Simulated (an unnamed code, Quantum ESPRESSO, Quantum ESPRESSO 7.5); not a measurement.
# C6 chain between two Cu chains: ballistic transmission

How well does the junction conduct in the ballistic limit? It is: C6 chain between two Cu chains.

Program: Quantum ESPRESSO 7.5. Level of theory: plane-wave DFT, PBE, GBRV ultrasoft pseudopotentials (cross-check by the unnamed code with PAW datasets). Results are calculated unless marked as measured.

### 1. The structure

The cell holds 16 atoms: 10 Cu and 6 C. Its edges and angles: a = 7.500 Å, b = 7.500 Å, c = 30.533 Å, α = 90.0°, β = 90.0°, γ = 90.0°. Regions: left lead, 5 atoms (5 Cu); channel, 6 atoms (6 C); right lead, 5 atoms (5 Cu). Vacuum lies along a and b. The structure is stacked along c, and the current runs across the ab planes.

### 2. Self-consistent run

One periodic cell holds a stretch of lead, the junction and more lead; the atoms stay as built.

The input, scf.in:

```
&control
  prefix = 'scf'
  outdir = './out'
  pseudo_dir = './pseudo'
  calculation = 'scf'
  tprnfor = .true.
/
&system
  ibrav = 0
  nat = 16
  ntyp = 2
  ecutwfc = 34
  ecutrho = 170
  occupations = 'smearing'
  smearing = 'mv'
  degauss = 0.01
/
&electrons
  conv_thr = 1e-07
  mixing_beta = 0.25
  electron_maxstep = 120
  mixing_mode = 'local-TF'
/
ATOMIC_SPECIES
  Cu  63.5460  cu_pbe_v1.2.uspp.F.UPF
  C   12.0110  c_pbe_v1.2.uspp.F.UPF
CELL_PARAMETERS angstrom
  7.50000000000000 0.00000000000000 0.00000000000000
  0.00000000000000 7.50000000000000 0.00000000000000
  0.00000000000000 0.00000000000000 30.53300000000000
ATOMIC_POSITIONS crystal
  Cu  0.500000000000 0.500000000000 0.000000000000
  Cu  0.500000000000 0.500000000000 0.075328333279
  Cu  0.500000000000 0.500000000000 0.150656666557
  Cu  0.500000000000 0.500000000000 0.225984999836
  Cu  0.500000000000 0.500000000000 0.301313333115
  C   0.500000000000 0.500000000000 0.358022467494
  C   0.500000000000 0.500000000000 0.398306750074
  C   0.500000000000 0.500000000000 0.442193692071
  C   0.500000000000 0.500000000000 0.482477974650
  C   0.500000000000 0.500000000000 0.526364916648
  C   0.500000000000 0.500000000000 0.566649199227
  Cu  0.500000000000 0.500000000000 0.623358333606
  Cu  0.500000000000 0.500000000000 0.698686666885
  Cu  0.500000000000 0.500000000000 0.774015000164
  Cu  0.500000000000 0.500000000000 0.849343333443
  Cu  0.500000000000 0.500000000000 0.924671666721
K_POINTS automatic
  1 1 3 0 0 0
```

The run is started by

```console
> OMP_NUM_THREADS=1 mpirun -n 4 pw.x -nk 1 -in scf.in > scf.out
```

The log of the run:

```text
Program PWSCF v.7.5 starts
[citation notice left out]

     Parallel version (MPI & OpenMP), running on       4 processor cores
     Number of MPI processes:                 4
     Threads/MPI process:                     1

     MPI processes distributed on     1 nodes
[...]
Current dimensions of program PWSCF are:
     Max number of different atomic species (ntypx) = 10
     Max number of k-points (npk) =  40000
     Max angular momentum in pseudopotentials (lmaxx) =  4
     Message from routine setup:
     using ibrav=0 with symmetry is DISCOURAGED, use correct ibrav instead

     R & G space division:  proc/nbgrp/npool/nimage =       4
     Subspace diagonalization in iterative solution of the eigenvalue problem:
     a serial algorithm will be used

     Parallelization info
     --------------------
     sticks:   dense  smooth     PW     G-vecs:    dense   smooth      PW
     Min         677     544    138               108455    77620    9892
     Max         678     545    139               108478    77633    9901
     Sum        2709    2177    553               433851   310503   39587

     Using Slab Decomposition

     bravais-lattice index     =            0
     lattice parameter (alat)  =      14.1729  a.u.
     unit-cell volume          =   11590.1380 (a.u.)^3
     number of atoms/cell      =           16
     number of atomic types    =            2
     number of electrons       =       214.00
     number of Kohn-Sham states=          128
     kinetic-energy cutoff     =      34.0000  Ry
     charge density cutoff     =     170.0000  Ry
     scf convergence threshold =      1.0E-07
     mixing beta               =       0.2500
     number of iterations used =            8  local-TF  mixing
     Exchange-correlation= SLA  PW   PBE  PBE
                           (   1   4   3   4   0   0   0)

     celldm(1)=  14.172946  celldm(2)=   0.000000  celldm(3)=   0.000000
     celldm(4)=   0.000000  celldm(5)=   0.000000  celldm(6)=   0.000000

     crystal axes: (cart. coord. in units of alat)
               a(1) = (   1.000000   0.000000   0.000000 )
               a(2) = (   0.000000   1.000000   0.000000 )
               a(3) = (   0.000000   0.000000   4.071067 )

     reciprocal axes: (cart. coord. in units 2 pi/alat)
               b(1) = (  1.000000  0.000000  0.000000 )
               b(2) = (  0.000000  1.000000  0.000000 )
               b(3) = (  0.000000  0.000000  0.245636 )

     PseudoPot. # 1 for Cu read from file:
     ./pseudo/cu_pbe_v1.2.uspp.F.UPF
     Pseudo is Ultrasoft + core correction, Zval = 19.0
     Generated by new atomic code, or converted to UPF format
     Using radial grid of  867 points,  6 beta functions with:
                l(1) =   0
                l(2) =   0
                l(3) =   1
                l(4) =   1
                l(5) =   2
                l(6) =   2
     Q(r) pseudized with  8 coefficients,  rinner =    1.150   1.150   1.150
                                                       1.150   1.150

     PseudoPot. # 2 for C  read from file:
     ./pseudo/c_pbe_v1.2.uspp.F.UPF
     Pseudo is Ultrasoft + core correction, Zval =  4.0
     Generated by new atomic code, or converted to UPF format
     Using radial grid of  721 points,  4 beta functions with:
                l(1) =   0
                l(2) =   0
                l(3) =   1
                l(4) =   1
     Q(r) pseudized with  8 coefficients,  rinner =    1.100   1.100   1.100

     atomic species   valence    mass     pseudopotential
     Cu               19.00    63.54600     Cu( 1.00)
     C                 4.00    12.01100     C ( 1.00)

      8 Sym. Ops. (no inversion) found

   Cartesian axes

     site n.     atom                  positions (alat units)
         1        Cu     tau(   1) = (   0.5000000   0.5000000   0.0000000  )
         2        Cu     tau(   2) = (   0.5000000   0.5000000   0.3066667  )
         3        Cu     tau(   3) = (   0.5000000   0.5000000   0.6133333  )
         4        Cu     tau(   4) = (   0.5000000   0.5000000   0.9200000  )
         5        Cu     tau(   5) = (   0.5000000   0.5000000   1.2266667  )
         6        C      tau(   6) = (   0.5000000   0.5000000   1.4575333  )
         7        C      tau(   7) = (   0.5000000   0.5000000   1.6215333  )
         8        C      tau(   8) = (   0.5000000   0.5000000   1.8002000  )
         9        C      tau(   9) = (   0.5000000   0.5000000   1.9642000  )
        10        C      tau(  10) = (   0.5000000   0.5000000   2.1428667  )
        11        C      tau(  11) = (   0.5000000   0.5000000   2.3068667  )
        12        Cu     tau(  12) = (   0.5000000   0.5000000   2.5377333  )
        13        Cu     tau(  13) = (   0.5000000   0.5000000   2.8444000  )
        14        Cu     tau(  14) = (   0.5000000   0.5000000   3.1510667  )
        15        Cu     tau(  15) = (   0.5000000   0.5000000   3.4577333  )
        16        Cu     tau(  16) = (   0.5000000   0.5000000   3.7644000  )

     number of k points=     2  Marzari-Vanderbilt smearing, width (Ry)=  0.0100
                       cart. coord. in units 2pi/alat
        k(    1) = (   0.0000000   0.0000000   0.0000000), wk =   0.6666667
        k(    2) = (   0.0000000   0.0000000   0.0818786), wk =   1.3333333

     Dense  grid:   433851 G-vectors     FFT dimensions: (  60,  60, 240)

     Smooth grid:   310503 G-vectors     FFT dimensions: (  54,  54, 216)

     Estimated max dynamical RAM per process >     510.71 MB

     Estimated total dynamical RAM >       1.99 GB

     Initial potential from superposition of free atoms

     starting charge     203.9997, renormalised to     214.0000

     negative rho (up, down):  1.894E-02 0.000E+00
     Starting wfcs are  154 randomized atomic wfcs

     total cpu time spent up to now is        3.1 secs

     per-process dynamical memory:   139.0 Mb

     Self-consistent Calculation

     iteration #  1     ecut=    34.00 Ry     beta= 0.25
     Davidson diagonalization with overlap
     ethr =  1.00E-02,  avg # of iterations =  6.0

     negative rho (up, down):  3.654E-01 0.000E+00

     total cpu time spent up to now is       14.0 secs

     total energy              =   -4096.06991493 Ry
     estimated scf accuracy    <     388.99494121 Ry

     iteration #  2     ecut=    34.00 Ry     beta= 0.25
[...]
negative rho (up, down):  5.068E-01 0.000E+00

[...]
total energy              =   -4105.51608652 Ry
     estimated scf accuracy    <      99.37124734 Ry

[...]
negative rho (up, down):  2.077E-01 0.000E+00

[...]
total energy              =   -4104.64145071 Ry
     estimated scf accuracy    <       0.97621701 Ry

     iteration # 12     ecut=    34.00 Ry     beta= 0.25
[...]
negative rho (up, down):  2.112E-01 0.000E+00

[...]
total energy              =   -4104.82737550 Ry
     estimated scf accuracy    <       2.70572902 Ry

     iteration # 13     ecut=    34.00 Ry     beta= 0.25
[...]
negative rho (up, down):  1.880E-01 0.000E+00

[...]
total energy              =   -4104.79340092 Ry
     estimated scf accuracy    <       2.38674509 Ry

     iteration # 14     ecut=    34.00 Ry     beta= 0.25
[...]
negative rho (up, down):  1.621E-01 0.000E+00

[...]
total energy              =   -4104.70742597 Ry
     estimated scf accuracy    <       2.14467518 Ry

[...]
iteration # 32     ecut=    34.00 Ry     beta= 0.25
[...]
negative rho (up, down):  1.613E-03 0.000E+00

[...]
total energy              =   -4104.65887327 Ry
     estimated scf accuracy    <       0.00003700 Ry

     iteration # 33     ecut=    34.00 Ry     beta= 0.25
[...]
negative rho (up, down):  4.371E-04 0.000E+00

[...]
total energy              =   -4104.65885963 Ry
     estimated scf accuracy    <       0.00001492 Ry

     iteration # 34     ecut=    34.00 Ry     beta= 0.25
[...]
negative rho (up, down):  3.455E-04 0.000E+00

[...]
total energy              =   -4104.65886046 Ry
     estimated scf accuracy    <       0.00000686 Ry

     iteration # 35     ecut=    34.00 Ry     beta= 0.25
[...]
negative rho (up, down):  2.371E-04 0.000E+00

[...]
total energy              =   -4104.65886014 Ry
     estimated scf accuracy    <       0.00000118 Ry

     iteration # 36     ecut=    34.00 Ry     beta= 0.25
[...]
negative rho (up, down):  2.043E-04 0.000E+00

[...]
total energy              =   -4104.65886004 Ry
     estimated scf accuracy    <       0.00000263 Ry

     iteration # 37     ecut=    34.00 Ry     beta= 0.25
[...]
negative rho (up, down):  1.961E-04 0.000E+00

[...]
total energy              =   -4104.65886010 Ry
     estimated scf accuracy    <       0.00000040 Ry

     iteration # 38     ecut=    34.00 Ry     beta= 0.25
[...]
negative rho (up, down):  2.072E-04 0.000E+00

[...]
total energy              =   -4104.65886010 Ry
     estimated scf accuracy    <       0.00000013 Ry

     iteration # 39     ecut=    34.00 Ry     beta= 0.25
[...]
negative rho (up, down):  2.170E-04 0.000E+00

[...]
End of self-consistent calculation

          k = 0.0000 0.0000 0.0000 ( 38835 PWs)   bands (ev):

  -115.1875-115.1875-114.4701-114.4701-114.4079-114.4078-114.3353-114.3250
  -114.2399-114.2398 -72.8711 -72.8710 -72.4442 -72.4442 -72.4441 -72.4441
   -72.1220 -72.1220 -71.9895 -71.9831 -71.9640 -71.8896 -71.7955 -71.7829
   -71.7757 -71.7757 -71.7756 -71.7756 -71.7569 -71.7569 -71.7568 -71.7568
   -71.6773 -71.6773 -71.6685 -71.6685 -71.5828 -71.5828 -71.5827 -71.5827
   -18.7212 -17.6305 -16.5157 -14.3634 -12.7286  -9.0418  -8.9967  -7.6926
    -7.6926  -6.9159  -6.6551  -6.5757  -6.5757  -6.2171  -5.9380  -5.9380
    -5.6078  -5.4653  -5.4653  -5.3838  -5.3838  -5.1876  -5.1876  -5.1460
    -5.1460  -5.0210  -5.0210  -5.0207  -5.0202  -5.0076  -4.8314  -4.7997
    -4.7997  -4.7913  -4.6779  -4.6424  -4.6424  -4.6169  -4.6071  -4.6056
    -4.6006  -4.5997  -4.5332  -4.5326  -4.4347  -4.4338  -4.4064  -4.4048
    -4.4000  -4.3901  -4.3640  -4.3624  -4.3302  -4.3302  -4.2495  -4.2480
    -4.2124  -4.2120  -4.1290  -4.1217  -4.1217  -4.0585  -3.8820  -3.8499
    -3.8499  -3.8109  -3.8109  -3.8041  -3.2244  -2.3039  -1.2324  -0.9493
    -0.9493  -0.5070  -0.5070  -0.1713  -0.1196  -0.1196   0.1319   0.1319
     0.9226   0.9226   1.0770   1.1561   1.1561   1.2625   1.2893   1.7006

          k = 0.0000 0.0000 0.0819 ( 38799 PWs)   bands (ev):

  -115.1875-115.1875-114.4701-114.4701-114.4079-114.4078-114.3352-114.3250
  -114.2399-114.2398 -72.8711 -72.8710 -72.4441 -72.4441 -72.4441 -72.4441
   -72.1221 -72.1220 -71.9895 -71.9831 -71.9640 -71.8896 -71.7954 -71.7830
   -71.7756 -71.7756 -71.7756 -71.7756 -71.7568 -71.7568 -71.7568 -71.7568
   -71.6773 -71.6773 -71.6684 -71.6684 -71.5828 -71.5828 -71.5826 -71.5826
   -18.7212 -17.6305 -16.5157 -14.3634 -12.7286  -9.0418  -8.9968  -7.6926
    -7.6926  -6.9165  -6.6547  -6.5757  -6.5757  -6.2184  -5.9378  -5.9378
    -5.6066  -5.4739  -5.4739  -5.3494  -5.3494  -5.2670  -5.2670  -5.0664
    -5.0664  -5.0209  -5.0205  -5.0203  -5.0200  -5.0094  -4.8632  -4.8632
    -4.8301  -4.7916  -4.6786  -4.6161  -4.6072  -4.6057  -4.6007  -4.5993
    -4.5705  -4.5705  -4.5329  -4.5323  -4.4342  -4.4331  -4.4060  -4.4045
    -4.4011  -4.3904  -4.3888  -4.3888  -4.3639  -4.3623  -4.2490  -4.2473
    -4.2121  -4.2112  -4.1282  -4.0749  -4.0749  -4.0583  -3.8952  -3.8952
    -3.8821  -3.8051  -3.7868  -3.7868  -3.2234  -2.3049  -1.2314  -0.9527
    -0.9527  -0.4688  -0.4688  -0.2270  -0.2270  -0.1719   0.2842   0.2842
     0.6946   0.6946   1.0821   1.2074   1.3829   1.4339   1.4339   1.5492

     the Fermi energy is    -3.7522 ev

!    total energy              =   -4104.65886017 Ry
     estimated scf accuracy    <       0.00000006 Ry
     smearing contrib. (-TS)   =       0.00029353 Ry
     internal energy E=F+TS    =   -4104.65915370 Ry

     The total energy is F=E-TS. E is the sum of the following terms:
     one-electron contribution =   -7117.62080346 Ry
     hartree contribution      =    3551.31177913 Ry
     xc contribution           =    -408.20216797 Ry
     ewald contribution        =    -130.14796140 Ry

     convergence has been achieved in  39 iterations

     negative rho (up, down):  2.170E-04 0.000E+00

     Forces acting on atoms (cartesian axes, Ry/au):

     atom    1 type  1   force =     0.00000000    0.00000000   -0.00308991
     atom    2 type  1   force =     0.00000000    0.00000000    0.00203906
     atom    3 type  1   force =     0.00000000    0.00000000   -0.00222549
     atom    4 type  1   force =     0.00000000    0.00000000   -0.00668069
     atom    5 type  1   force =     0.00000000    0.00000000   -0.04635383
     atom    6 type  2   force =     0.00000000    0.00000000   -0.02687594
     atom    7 type  2   force =     0.00000000    0.00000000    0.10801694
     atom    8 type  2   force =     0.00000000    0.00000000   -0.08726136
     atom    9 type  2   force =     0.00000000    0.00000000    0.08727309
     atom   10 type  2   force =     0.00000000    0.00000000   -0.10807267
     atom   11 type  2   force =     0.00000000    0.00000000    0.02696627
     atom   12 type  1   force =     0.00000000    0.00000000    0.04636413
     atom   13 type  1   force =     0.00000000    0.00000000    0.00669134
     atom   14 type  1   force =     0.00000000    0.00000000    0.00209661
     atom   15 type  1   force =     0.00000000    0.00000000   -0.00203819
     atom   16 type  1   force =     0.00000000    0.00000000    0.00315064

     Total force =     0.210838     Total SCF correction =     0.001036

[...]
=------------------------------------------------------------------------------=
   JOB DONE.
=------------------------------------------------------------------------------=
```

It took 4.6 min on 4 MPI ranks of Arm Neoverse V2, shared host; peak memory 2 GiB.

This step gave:

- free energy: -55846.7288 eV
- Fermi energy: -3.752 eV

The program's own clock; routines nest. Time by routine:

| routine | wall time (s) | calls |
| --- | --- | --- |
| PWSCF | 272.7 | 1 |
| electrons | 268 | 1 |
| c_bands | 189.6 | 39 |
| cegterg | 186.8 | 78 |
| h_psi | 107.9 | 310 |
| fftw | 87.85 | 52642 |
| vloc_psi | 76.43 | 310 |
| sum_band | 41.05 | 39 |
| calbec | 22.97 | 396 |
| mix_rho | 20.33 | 39 |
| h_psi:calbec | 15.24 | 310 |
| s_psi | 15.17 | 310 |
| add_vuspsi | 15.16 | 310 |
| newd | 14.38 | 40 |

The run needed 39 iterations to bring the estimated error under 1e-07 Ry; the largest force on any atom, held or free, is 2.78 eV/Å.

(Continued in part 2 of 4.)

[Logs are printed without paths, hosts, clocks, repeated set-up lines and the standing remarks that a program may print on its own settings, such as how far it seeks lower states.]

[Hosts, paths, dates, database ids (printed as entryN), source tags and the programs' standing remarks are cut or masked in the printed files.]

[Maps of the electrostatic potential energy from the unnamed code leave out the sawtooth potential of an applied field or a dipole correction, so their vacuum need not be flat; planar profiles and work functions include it.]
